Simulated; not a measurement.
CdSiN2 (ordering on wurtzite) under strain

An ordered 4-atom cell of CdSiN2 on the wurtzite lattice (P3m1), relaxed with r2SCAN. It is trigonal, P3m1 (No. 156); a = 3.117 Å, c = 5.745 Å in the conventional setting, 12.09 Å³ an atom. Cd is surrounded by 4 N at 2.15–2.29 Å; Si is surrounded by 4 N at 1.62–1.91 Å; N is surrounded by 3 Si at 1.91 Å and 1 Cd at 2.29 Å; N is surrounded by 1 Si at 1.62 Å and 3 Cd at 2.15 Å.

The axes x, y and z are those of this cell:
```xyz
4
Lattice="3.1173 0.0000 0.0000 -1.5587 2.6997 0.0000 0.0000 0.0000 5.7446" Properties=species:S:1:pos:R:3 pbc="T T T"
Cd    0.0000    1.7998    0.0616
Si    1.5587    0.8999    3.0079
N     0.0000    1.7998    2.3549
N     1.5587    0.8999    4.6286
```

Unstrained: The HSE06 gap is direct at Γ: 0.640 eV. Meshes: HSE06 6×6×4. Strains are changes of length per length. After each strain the atoms were relaxed again with r2SCAN within the symmetry that the strain leaves, so tilts or polar shifts that break it weren't tested; points keep the names that they have in the unstrained zone. These are computed values for a spin-unpolarised cell that may be hypothetical; none is a measurement.

Changes of the least gap in eV (an overlap counts as a negative gap):
```csv
strain,volume change (%),space group,HSE06
"epitaxial +4.0 % in the xy plane, free normal strain -1.69 %",+6.3,P3m1,-0.079
isotropic +3.0 % on every length,+9.3,P3m1,-0.331
uniaxial -1.0 % along z,-1.0,P3m1,+0.102
isotropic +1.5 % on every length,+4.6,P3m1,-0.178
```

Epitaxial +4.0 % in the xy plane, free normal strain -1.69 %. HSE06: the gap goes from 0.640 to 0.561 eV (-0.079 eV).

Isotropic +3.0 % on every length. HSE06: the gap goes from 0.640 to 0.309 eV (-0.331 eV). For HSE06, dE_g/d ln V = -3.7 eV over this step.

Uniaxial -1.0 % along z, other directions held. HSE06: the gap goes from 0.640 to 0.742 eV (+0.102 eV).

Isotropic +1.5 % on every length. HSE06: the gap goes from 0.640 to 0.462 eV (-0.178 eV). For HSE06, dE_g/d ln V = -4.0 eV over this step.

Spin-orbit coupling is left out.

The meshes of the hybrids are coarse, so their gaps aren't converged to the digits shown.

Time and hardware: 5 timed runs behind this (HSE06 single point; inputs of 4 atoms) took 3.3 to 6 min of wall time each (median 3.8 min), on 4 threads of Intel Xeon at 2.5 GHz (Skylake/Cascade Lake). Launch command: `dft run input.yaml --threads 4 --pin off --max-ram 4608MiB --backend cpu --events-out ev --progress --plain --runs-dir out`. The hosts were shared, so the times are rough. The program was a development build.
